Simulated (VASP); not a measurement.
Wanted: the native input for a VASP 6.6.1 run.

- Task: work function
- Functional: PBE
- Potentials or basis: VASP PAW PBE potentials, release 64 (W_sv, C)
- Cutoff: 520 eV
- k mesh: 13 × 13 × 1
- Occupations: methfessel-paxton, width 0.1 eV
- Spin: no spin polarisation
- Dipole correction: no
- Further INCAR settings: ALGO = Fast; EDIFF = 1e-07

The structure of W4C3 lies in POSCAR:

```
W4C3                                    
1.0
    1.4613884900      2.5311991400      0.0000000000
   -2.9227769700      0.0000000000      0.0000000000
    0.0000000000      0.0000000000     30.6490871400
  W               C             
     4     3
Selective dynamics
Direct
     0.0000000000000000    0.0000000000000000    0.3604088700000005   F   F   F
     0.0000000000000000    0.0000000000000000    0.4518738583280722   T   T   T
     0.0000000000000000    0.0000000000000000    0.5450245708877912   T   T   T
     0.0000000000000000    0.0000000000000000    0.6364479726918961   T   T   T
     0.6666669999999968    0.3333330000000032    0.4047687150130520   T   T   T
     0.6666669999999968    0.3333330000000032    0.4984572314973043   T   T   T
     0.6666669999999968    0.3333330000000032    0.5921289749946580   T   T   T
```

The cell was built by a generator and needn't be a form met in nature.

The input as run:

INCAR

```
ALGO = Fast
EDIFF = 1E-7
ENCUT = 520
GGA = PE
ISIF = 2
ISMEAR = 1
KPAR = 2
LASPH = T
LCHARG = T
LREAL = F
LVACPOTAV = T
LVHAR = T
LWAVE = F
NELM = 80
PREC = Accurate
SIGMA = 0.1
```

KPOINTS

```
k-points
0
Gamma
  13 13 1
```

Potentials or basis: VASP PAW PBE potentials, release 64 (W_sv, C).

The run is started by

```sh
$ cat potpaw_PBE.64/W_sv/POTCAR potpaw_PBE.64/C/POTCAR > POTCAR
$ mpirun -np 2 vasp_std > vasp.out
```

Results of the run:

```json
{"Largest force": "0.019 eV/Å", "Band gap on the k mesh": "none (metal or under the smearing width)"}
```

Run time: 2.4 min on 2 MPI ranks on Intel(R) Xeon(R) 6975P-C (Granite Rapids), on a shared host, peak memory 0.45 GiB a rank.
